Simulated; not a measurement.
Level of theory: DFT PBE, scalar-relativistic, plane waves, PAW. Settings: cutoff 420 eV, Γ-centred meshes spaced at most about 0.3 Å⁻¹, and about 0.25 Å⁻¹ or finer for metals (2π included), Gaussian smearing. No spin polarisation.

These are static total energies at zero pressure.

Two relaxed structures of Te₄W:

A. Space group P-1 (No. 2), triclinic, a = 6.517 Å, b = 6.878 Å, c = 6.932 Å, α = 97.6°, β = 92.2°, γ = 90.0°. Te on its first site has 2 W at 2.91–2.93 Å and 3 Te at 2.99–3.19 Å; Te on its second site has 2 W at 2.79–2.80 Å and 1 Te at 3.00 Å; around Te on its third site lie 2 W at 2.76–2.77 Å; Te on its fourth site is surrounded by 2 W at 2.90–2.95 Å, 2 Te at 2.99–3.10 Å and 1 Te at 3.33 Å; W is surrounded by 8 Te at 2.76–2.95 Å and 1 W at 2.93 Å.

B. Space group Ccce (No. 68), orthorhombic, a = 6.379 Å, b = 15.721 Å, c = 6.379 Å. Around Te lie 2 W at 2.86 Å and 1 Te at 2.99 Å; W has 8 Te at 2.86 Å.

Question: Which form is favoured at zero pressure, and by what margin per atom?

Answer: A is lower, by 71 meV/atom. A has space group P-1 (No. 2), 30.8 Å³/atom and no gap on its mesh; B has space group Ccce (No. 68), 32.0 Å³/atom and no gap. A holds Te–Te units of three or more atoms (shortest 2.99 Å); B holds Te–Te pairs (shortest 2.99 Å). Origin: A, invented, then shaken at random and relaxed again; B, invented.

Weakly bound directions are ill-defined at this level, which has no dispersion term (Ccce), and this can change margins and order among such cells. These runs have no spin–orbit coupling, which can matter for Te and W. Cells relaxed within their symmetry can be saddle points.
